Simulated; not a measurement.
Put LuP2Au in R-3m (No. 166): Lu on 3a; P on 6c; Au on 3b.

Theory: DFT PBE, scalar-relativistic, plane waves, PAW. Cutoff 420 eV, Γ-centred mesh, Gaussian smearing, no spin polarisation.

The zero of energy is the elements' standard structures at the same level; no fitted shifts are applied. The references include black phosphorus.

**Question.** Predict the relaxed structure.

**Answer.**

Space group R-3m:H (No. 166). a = 4.804 Å, b = 4.804 Å, c = 15.743 Å, α = 90.00°, β = 90.00°, γ = 120.00°
| atom | site | symmetry | x | y | z |
| --- | --- | --- | --- | --- | --- |
| Lu | 3a | -3m | 0.0000 | 0.0000 | 0.0000 |
| P | 6c | 3m | 0.6667 | 0.3333 | 0.9812 |
| Au | 3b | -3m | 0.6667 | 0.3333 | 0.8333 |

Lu has 6 P at 2.79 Å; P is surrounded by 1 Au at 2.33 Å, 3 Lu at 2.79 Å and 3 P at 2.84 Å; Au is surrounded by 2 P at 2.33 Å. Another local minimum with the same sites may exist.

**Question.** Where does its energy lie, and is it a metal?

**Answer.** The energy over the elements is −0.19 eV/atom. The gap on the 12×12×12 mesh of the 4-atom cell is 0 eV (a metal).

The last run used Gaussian smearing of 0.10 eV. Spin–orbit coupling, which can matter for Au, is left out. The reference form of P is held partly by dispersion forces, which this level lacks. Symmetry constrained the relaxation, so the result can be a saddle point. Another cell of LuP2Au relaxed alike, in Pmmm, lies 0.38 eV/atom lower, so this cell isn't the stable form at this level.

Wall times with 4 atoms in the input, where recorded: PBE single point, 5.6 s; PBE cell relaxation (3 runs), 2.1 to 3.6 min each. They ran on one thread of Arm Neoverse V2. Launch command: `dft run input.yaml --threads 1 --pin off --max-ram 2560MiB --backend cpu --events-out ev --progress --plain --runs-dir out`. Each time covers all that its run computed. The hosts were shared, so the times are rough. The program was a development build.
